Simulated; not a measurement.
# Lu2Se3 (P-3m1): relaxation of cell and atoms with PBE

Aim: the relaxation of cell and atoms of Lu2Se3 with PBE.

Everything below comes from runs of the program. Logs are shortened: lines on timing, memory, paths and dates and some standing lists are left out, and cuts for length are marked.

### Step 1. Starting point

Symmetry: P-3m1, No. 164, trigonal system. Conventional cell: a = 4.051 Å, b = 4.051 Å, c = 10.605 Å, α = 90.00°, β = 90.00°, γ = 120.00°. Lu (site symmetry 3m) is surrounded by 6 Se at 2.71 to 2.99 Å. Se (site symmetry 3m) is surrounded by 3 Lu at 2.71 Å. Around Se (site symmetry -3m) lie 6 Lu at 2.99 Å.

The cell was built by a generator and needn't be a form met in nature.

### Step 2. Relaxation of cell and atoms, PBE

The input, input.yaml:

```yaml
crystal:
  lattice:
    - [4.05058, 0.0, 0.0]
    - [-2.02529, 3.50791, 0.0]
    - [0.0, 0.0, 10.6052]
  atoms:
    - { symbol: Lu, position: [0.66667, 0.33333, 0.17519] }
    - { symbol: Lu, position: [0.33333, 0.66667, 0.82481] }
    - { symbol: Se, position: [0.66667, 0.33333, 0.69599] }
    - { symbol: Se, position: [0.33333, 0.66667, 0.30401] }
    - { symbol: Se, position: [0.0, 0.0, 0.0] }
hamiltonian:
  xc: pbe
  pseudopotentials: { kind: paw }
kpoints:
  mp_grid: { grid: [6, 6, 3] }
scf:
  occupations: { method: fermi_dirac, width: 0.05 }
output:
  forces: true
  stress: true
  eigenvalues: true
relax:
  f_tol: 0.01
  max_steps: 40
  cell: { stress_tol: 0.05 }
```

Potentials or basis: built-in PAW.

Started as:

```
$ dft run input.yaml --threads 2 --pin off --max-ram 5632MiB --backend cpu --events-out ev --progress --plain --runs-dir out
```

Standard output:

```text
Warning: the atoms were moved onto the symmetric positions of the space group found under crystal.symmetry.tolerance 1.0e-5 (fractional; no operation is sought that the atoms, as they stand in a round, miss by more than twice it, and no atom is moved by as much as it), and the run uses the moved positions. Before a round's move an operation carried an atom to 4.05e-5 Å from where it should land, the largest such distance. Atom 0 (counting from 0) moved farthest, by 2.34e-5 Å; the longest move in fractions of the cell, of whichever atom, is 0.47 of the tolerance, in 1 round. To run the atoms as typed, lower crystal.symmetry.tolerance until the operations that they miss are no longer found, or set crystal.symmetry.detect: false (a key that needs symmetry detection or time reversal refuses this as the deck is read). The positions used, in the order of the run's atom list: position: [0.6666666666666666, 0.3333333333333333, 0.17519]; position: [0.3333333333333333, 0.6666666666666666, 0.82481]; position: [0.6666666666666666, 0.3333333333333333, 0.69599]; position: [0.3333333333333333, 0.6666666666666666, 0.30401]; position: [0.0, 0.0, 0.0]; The lattice was moved too: crystal.lattice keeps the space group found at crystal.symmetry.tolerance 1.0e-5 only nearly: the operation that it misses by the most changes a squared length by the fraction 2.38e-6. The run uses the lattice that is a stretch of the typed one, with no rotation, onto the one that keeps every operation to a double's rounding (on a very oblique basis the stretch itself rounds by more); the deck's lattice vector that moved farthest moved by 2.78e-6 Å. To run the lattice as typed, set crystal.symmetry.tolerance under 2.37e-6, the least fraction by which an operation that the lattice misses changes a squared length (the same key also sets how far an atom may lie from its image, so lowering it can lose operations that the atoms keep only within it), or set crystal.symmetry.detect: false, as for the atoms. crystal.lattice made exact, in Å and degrees: [[4.050582782793936, 0.0, 0.0], [-2.025291391396968, 3.5079075900314134, 0.0], [0.0, 0.0, 10.6052]]. Pasted over the deck's crystal.lattice, beside positions in fractional coordinates, it runs the same cell (given as lengths and angles, that cell in the form's own orientation, a rigid turn of the misfit's size from the one run here, for which a checkpoint.post_process_only pass over this run's state can be refused: where this run relaxes nothing, give such a pass this deck's own crystal.lattice, as typed; behind a relaxation, as crystal.lattice, the state's own cell, identity.cell in its checkpoint.json), and a matrix so pasted ends this notice, except on a very skew basis of the lattice, where the rounding of the pasted numbers themselves can read as a misfit: the cell is then moved again, and that move is told again. The lattice as run is in this notice's lattice.as_run_ang field (Run.prep()["deck_notices"] in Python, the deck_notice line of an events file, deck_notices of dft run --dry-run=json, or deck_notices in record.json in the deck's checkpoint.write directory).
Warning: RAYON_NUM_THREADS=2 ignored (pool sized by the plan → 2); use --threads N
Engine: dft, x86_64-unknown-linux-gnu
Pseudopotentials: kind: paw
Pseudopotential: Lu, paw, valence charge 25, recommended cutoff 420 eV (normal), Lu.paw
Pseudopotential: Se, paw, valence charge 16, recommended cutoff 420 eV (normal), Se.paw
Functional definition: PBE
  parameter kappa = 0.804
  parameter beta = 0.06672455060314922
  exchange = pbe_x(kappa = kappa, mu = beta*pi^2/3)
  correlation = pbe_c(beta = beta)
Crystal: 5 atoms, lattice volume = 150.690 Å³
Basis set: ecut = 420 eV, 2927 PW (Γ), exchange–correlation on 60×60×144 points (8 copies of the dense FFT grid, shifted against one another)
Bands: 59, of which v1, the nominal top of the filled ones, is band 49 counted from 1 (48 counted from 0)
Symmetry: 12 space group operations
Space group: P-3m1 (ITA 164), of the structure as read, at distance tolerance 5.3e-5 Å
k-points: 17 of 108
Non-local potential: Lu, projectors of the file, l = 0: 3, l = 1: 2, l = 2: 2, l = 3: 3
Non-local potential: Se, projectors of the file, l = 0: 2, l = 1: 2, l = 2: 3, l = 3: 1
PAW form: soft (Blöchl's): semilocal exchange-correlation on the pseudo side does not see the compensation charge
PAW one-centre angular grid: Lu, 590 points (default); XC on 64 Gauss nodes
PAW one-centre angular grid: Se, 590 points (default); XC on 64 Gauss nodes
Initial density: superposition of atomic densities (neutral atoms: chi_scale 0, normalization atom), corrected by the library's trained network
Initial wavefunctions: pseudopotential atomic-orbital guess
Functional: x = pbe(κ = 0.804, μ = 0.2195149727645171), c = pbe(β = 0.06672455060314922)
SCF iter   1: F=—  HF=-45880.802372 eV  |F-HF|=—  |Δ(HF+E_count)|=         —  Δρ=1.60e-3  dr2=3.30e-2  ethr=1.77e-3  ⟨swp⟩=6.4  Hψ=4021  notcnv=0  defer=7
preconditioner: auto → Resta (q_TF=auto, 2.540 Å⁻¹)  ε∞=4.5  [insulator: Δε(μ)=1.950 eV  Ē_g=12.849 eV  σ=0.050 eV  W_gap=1.00  n_scr=50 (ndim 8)  ℏωp=24.2 eV  f_vac=0.195  D(μ)=0.00/eV (n_scr^D=0)  ε∞_Penn≈4.5]
SCF iter   2: F=—  HF=-45880.794310 eV  |F-HF|=—  |Δ(HF+E_count)|=   8.06e-3  Δρ=8.22e-4  dr2=3.03e-3  ethr=3.36e-5  ⟨swp⟩=3.1  Hψ=2236  notcnv=0  defer=30
SCF iter   3: F=—  HF=-45880.793992 eV  |F-HF|=—  |Δ(HF+E_count)|=   3.18e-4  Δρ=4.88e-4  dr2=5.73e-4  ethr=3.10e-6  ⟨swp⟩=2.0  Hψ=1366  notcnv=0  defer=30
SCF iter   4: F=—  HF=-45880.793856 eV  |F-HF|=—  |Δ(HF+E_count)|=   1.36e-4  Δρ=2.73e-4  dr2=2.02e-4  ethr=5.85e-7  ⟨swp⟩=2.0  Hψ=1806  notcnv=0  defer=30
SCF iter   5: F=—  HF=-45880.793831 eV  |F-HF|=—  |Δ(HF+E_count)|=   2.49e-5  Δρ=1.12e-4  dr2=3.77e-5  ethr=2.06e-7  ⟨swp⟩=2.1  Hψ=1580  notcnv=0  defer=30
SCF iter   6: F=—  HF=-45880.793801 eV  |F-HF|=—  |Δ(HF+E_count)|=   3.05e-5  Δρ=4.02e-5  dr2=2.77e-6  ethr=3.85e-8  ⟨swp⟩=2.0  Hψ=1695  notcnv=0  defer=30
SCF iter   7: F=—  HF=-45880.793804 eV  |F-HF|=—  |Δ(HF+E_count)|=   3.06e-6  Δρ=1.20e-5  dr2=2.82e-7  ethr=2.82e-9  ⟨swp⟩=2.0  Hψ=1556  notcnv=0  defer=30
SCF iter   8: F=-45880.793805 eV  HF=-45880.793805 eV  |F-HF|=3.20e-8  |Δ(HF+E_count)|=   6.49e-7  Δρ=3.05e-6  dr2=3.04e-8  ethr=1.02e-10  ⟨swp⟩=12.8  Hψ=6485  notcnv=0
SCF 1 converged in 8 iterations: F = -45880.793805 eV  dr2 = 3.04e-8
relax step   1: F+E_penalty+E_count = -45880.79380472 eV  Δ(F+E_penalty+E_count) = +0.000e0 eV  max|allowed force component| = 2.096e-3 eV/Å  Δτ_max = 0.0000 Å  P = +0.018 GPa  Ω = 150.690 Å³  (8 SCF iters, dr2 threshold 1.00e-7 eV, accepted)
Initial density: handed on by an earlier stage of this run
Initial wavefunctions: pseudopotential atomic-orbital guess (no wavefunctions were taken with the density)
iter 1 solved again at ethr=9.15e-8 eV; its pass at ethr=3.10e-3 eV (dr2=8.97e-5 eV) is discarded
SCF iter   1: F=—  HF=-45880.793839 eV  |F-HF|=—  |Δ(HF+E_count)|=         —  Δρ=3.31e-6  dr2=3.38e-8  ethr=9.15e-8  ⟨swp⟩=4.5  Hψ=7966  notcnv=0
preconditioner: auto → Resta (q_TF=auto, 2.540 Å⁻¹)  ε∞=4.5  [insulator: Δε(μ)=1.937 eV  Ē_g=12.853 eV  σ=0.050 eV  W_gap=1.00  n_scr=50 (ndim 8)  ℏωp=24.2 eV  f_vac=0.195  D(μ)=0.00/eV (n_scr^D=0)  ε∞_Penn≈4.5]
SCF iter   2: F=—  HF=-45880.793805 eV  |F-HF|=—  |Δ(HF+E_count)|=   3.46e-5  Δρ=2.28e-6  dr2=1.59e-8  ethr=3.45e-11  ⟨swp⟩=3.9  Hψ=3144  notcnv=0
SCF iter   3: F=—  HF=-45880.793805 eV  |F-HF|=—  |Δ(HF+E_count)|=   1.53e-8  Δρ=1.52e-6  dr2=8.08e-9  ethr=1.62e-11  ⟨swp⟩=2.0  Hψ=1473  notcnv=0
SCF iter   4: F=—  HF=-45880.793805 eV  |F-HF|=—  |Δ(HF+E_count)|=   1.79e-8  Δρ=1.06e-6  dr2=2.16e-9  ethr=8.24e-12  ⟨swp⟩=2.1  Hψ=1829  notcnv=0
SCF iter   5: F=—  HF=-45880.793805 eV  |F-HF|=—  |Δ(HF+E_count)|=  6.55e-10  Δρ=4.26e-7  dr2=2.57e-10  ethr=2.20e-12  ⟨swp⟩=3.0  Hψ=2211  notcnv=0
SCF iter   6: F=-45880.793805 eV  HF=-45880.793805 eV  |F-HF|=3.64e-11  |Δ(HF+E_count)|=  8.00e-11  Δρ=1.57e-7  dr2=3.69e-11  ethr=1.00e-12  ⟨swp⟩=5.1  Hψ=6011  notcnv=0
SCF 2 converged in 6 iterations: F = -45880.793805 eV  dr2 = 3.69e-11
relax step   2: F+E_penalty+E_count = -45880.79380474 eV  Δ(F+E_penalty+E_count) = -2.167e-8 eV  max|allowed force component| = 2.097e-3 eV/Å  Δτ_max = 0.0000 Å  P = +0.018 GPa  Ω = 150.690 Å³  stress off target by 2.57e-2 GPa  SCF on the basis re-selected at this cell (its energy is not comparable with the rows above)  (6 SCF iters)
basis re-selected at this cell: Δ(F+E_penalty+E_count) = -2.167e-8 eV, ΔP = -0.000 GPa vs the last step (what re-selecting the basis moved, of the pressure what is left beyond the Pulay correction that the steps carried, after the strain that the cell walked since its last selection, with what the two solves' SCF thresholds leave and, on support functions, any second-order correction that the steps lacked; it is no measure of the basis error at this ecutwfc). This SCF's stress stands 2.57e-2 GPa from its target on what of the cell is left free (relax.cell.stress_tol is 5.00e-2 GPa) and its largest allowed force component is 2.10e-3 eV/Å (relax.f_tol is 1.00e-2 eV/Å): within both
SCF converged after 6 iterations
Free energy (F): -45880.793805 eV
Harris-Foulkes:  -45880.793805 eV  (|F-HF|=3.64e-11)
Internal energy: -45880.793805 eV  (E = F + TS)
E sigma→0 (E₀):  -45880.793805 eV
Fermi energy:    8.488646 eV
--- Per-component energies (eV) ---
  E_band       = -1401.788840
  E_kinetic    = 1193.129381
  E_local      = -27098.205112  (includes V_loc(G=0)·N_el)
  E_nonlocal   = -636.713603
  E_hartree    = 12293.402904
  E_xc         = -751.323729
  E_vxc        = -814.079661  (∫ρ·V_xc dr)
  E_paw        = -20479.871511  (= ΣΔE_a)
  E_vpaw       = 1367.275776  (= ΣTr[D̂ρ^β])
  E_aug_tail   = -0.001695  (compensation charges beyond the density's cutoff)
  E_ewald      = -10401.210439
  E_smearing   = -0.000000  (= −TS)
  E_closure    = -0.000000  (closes the sum)
  Σ components = -45880.793805   (vs F -45880.793805, Δ=0.00e0)
--- Forces (eV/Å), atoms counted from 1 ---
  atom   1  Lu     0.00000000     0.00000000     0.00209733
  atom   2  Lu     0.00000000    -0.00000000    -0.00209733
  atom   3  Se     0.00000000    -0.00000000     0.00199001
  atom   4  Se     0.00000000     0.00000000    -0.00199001
  atom   5  Se     0.00000000    -0.00000000     0.00000000
  max |Σ_I F_I| component: 2.78e-17 eV/Å
--- Stress (GPa, compression-positive) ---
        0.025689       0.000000      -0.000000
        0.000000       0.025689      -0.000000
       -0.000000       0.000000       0.002133
  P = ⅓ Tr σ = 0.0178 GPa (0.178 kbar)
--- Band table (eV; the first three rows and the last of 17) ---
  k-point 0: bands = ["-47.9754", "-47.9750", "-39.3131", "-39.3131", "-39.3063", "-39.3063", "-39.3019", "-38.1967", "-38.1967", "-38.1967", "-38.1967", "-38.1945", "-38.1945", "-38.1872", "-38.1872", "-38.1872", "-38.1872", "-18.7443", "-18.7148", "-18.6092", "-18.6092", "-18.6078", "-18.6078", "-5.1930", "-3.9150", "-3.7493", "3.1916", "3.2519", "3.2519", "3.2764", "3.2764", "3.2884", "3.2914", "3.2954", "3.2972", "3.2972", "3.3036", "3.3036", "3.3370", "3.3372", "3.7757", "5.4756", "5.5861", "5.5861", "6.6334", "6.6334", "7.3649", "7.5039", "7.5039", "10.0553", "10.5525", "10.5525", "11.3687", "11.3687", "11.3765", "11.7686", "12.6344", "12.6344", "13.1974"]
  k-point 1: bands = ["-47.9754", "-47.9750", "-39.3131", "-39.3131", "-39.3063", "-39.3063", "-39.3019", "-38.1967", "-38.1967", "-38.1967", "-38.1967", "-38.1945", "-38.1945", "-38.1872", "-38.1872", "-38.1872", "-38.1872", "-18.7443", "-18.7148", "-18.6092", "-18.6092", "-18.6078", "-18.6078", "-5.1913", "-3.9434", "-3.7213", "3.1904", "3.2518", "3.2518", "3.2764", "3.2764", "3.2881", "3.2915", "3.2972", "3.2972", "3.2995", "3.3036", "3.3036", "3.3370", "3.3372", "3.7083", "5.5840", "5.5840", "5.7295", "6.6428", "6.6428", "7.0645", "7.4942", "7.4942", "10.0497", "10.5565", "10.5565", "11.3616", "11.3616", "11.7128", "11.9447", "12.6530", "12.6530", "13.0441"]
  k-point 2: bands = ["-47.9749", "-47.9745", "-39.3130", "-39.3130", "-39.3063", "-39.3063", "-39.3019", "-38.1967", "-38.1967", "-38.1966", "-38.1966", "-38.1945", "-38.1945", "-38.1872", "-38.1871", "-38.1871", "-38.1871", "-18.7371", "-18.7121", "-18.6344", "-18.6320", "-18.6154", "-18.6124", "-5.0454", "-3.8038", "-3.7121", "3.2231", "3.2449", "3.2584", "3.2784", "3.2811", "3.2887", "3.2928", "3.2935", "3.2955", "3.2958", "3.3035", "3.3061", "3.3271", "3.3293", "3.8648", "4.9275", "5.6063", "5.9604", "6.1250", "6.3577", "6.6512", "7.1678", "7.4757", "10.0919", "10.9410", "11.0699", "11.2119", "11.4742", "11.5546", "12.1774", "12.8290", "12.9222", "13.3098"]
  k-point 16: bands = ["-47.9730", "-47.9730", "-39.3129", "-39.3129", "-39.3063", "-39.3063", "-39.3018", "-38.1967", "-38.1967", "-38.1963", "-38.1963", "-38.1943", "-38.1943", "-38.1870", "-38.1870", "-38.1870", "-38.1870", "-18.7074", "-18.7074", "-18.6817", "-18.6817", "-18.6744", "-18.6643", "-4.5743", "-3.4237", "-3.4237", "3.2514", "3.2514", "3.2810", "3.2810", "3.2825", "3.2890", "3.2929", "3.2973", "3.2973", "3.3110", "3.3164", "3.3164", "3.3190", "3.3190", "3.9746", "3.9746", "4.7719", "5.4841", "5.6051", "5.8774", "5.8774", "6.7674", "6.7674", "10.8351", "11.2097", "11.2097", "11.7768", "11.7768", "12.1179", "13.0165", "13.0165", "13.1908", "14.2904"]
--- Relaxed structure (1 steps of the walk, 1 accepted, 1 SCFs on fresh bases) ---
  F+E_penalty+E_count = -45880.79380474 eV   max|allowed force component| = 2.097e-3 eV/Å   (the final SCF, on the basis selected at the relaxed cell)
  cell:  # Å, volume = 150.6900 Å³
    - [4.050582782793936, 0.0, 0.0]
    - [-2.025291391396968, 3.5079075900314134, 0.0]
    - [0.0, 0.0, 10.6052]
  atoms:
    - { symbol: Lu, position: [0.6666666666666665, 0.3333333333333333, 0.17519] }
    - { symbol: Lu, position: [0.3333333333333333, 0.6666666666666666, 0.8248100000000002] }
    - { symbol: Se, position: [0.6666666666666665, 0.3333333333333333, 0.69599] }
    - { symbol: Se, position: [0.3333333333333333, 0.6666666666666666, 0.30401] }
    - { symbol: Se, position: [0.0, 0.0, 0.0] }
```

It took 7 s on 2 threads of Intel Xeon Platinum 8488C (Sapphire Rapids), shared host; peak memory 0.58 GiB.

What came out:

```
Free energy               : -45880.7938 eV
Energy gained by relaxing : 0.0 meV/atom
Ionic steps               : 2
Pressure after relaxing   : 0.0 GPa
Band gap on the k mesh    : 1.94 eV, indirect (least direct gap 2.55 eV)
```

Forces on the atoms (eV/Å):
```
Lu   0.000  0.000  0.002
Lu   0.000  0.000 -0.002
Se   0.000  0.000  0.002
Se   0.000  0.000 -0.002
Se   0.000  0.000  0.000
```

Final structure:
```
Lu Se
1.0
     4.05058    0.00000    0.00000
    -2.02529    3.50791    0.00000
     0.00000    0.00000   10.60520
Lu Se
2 3
Direct
  0.66667 0.33333 0.17519
  0.33333 0.66667 0.82481
  0.66667 0.33333 0.69599
  0.33333 0.66667 0.30401
  0.00000 0.00000 0.00000
```

Caveat: odd divisions of the mesh miss points on the zone boundary, where band edges often lie, so the gap on the mesh can be too wide; the plane-wave basis is chosen anew once the cell has moved, so the energies of steps on either side of that aren't comparable; spin-orbit coupling is left out, which moves the levels of the heavy elements; this functional lacks dispersion, which binds the layers, so the pressure and a relaxed spacing across them are unreliable. A k mesh can miss the band edges.
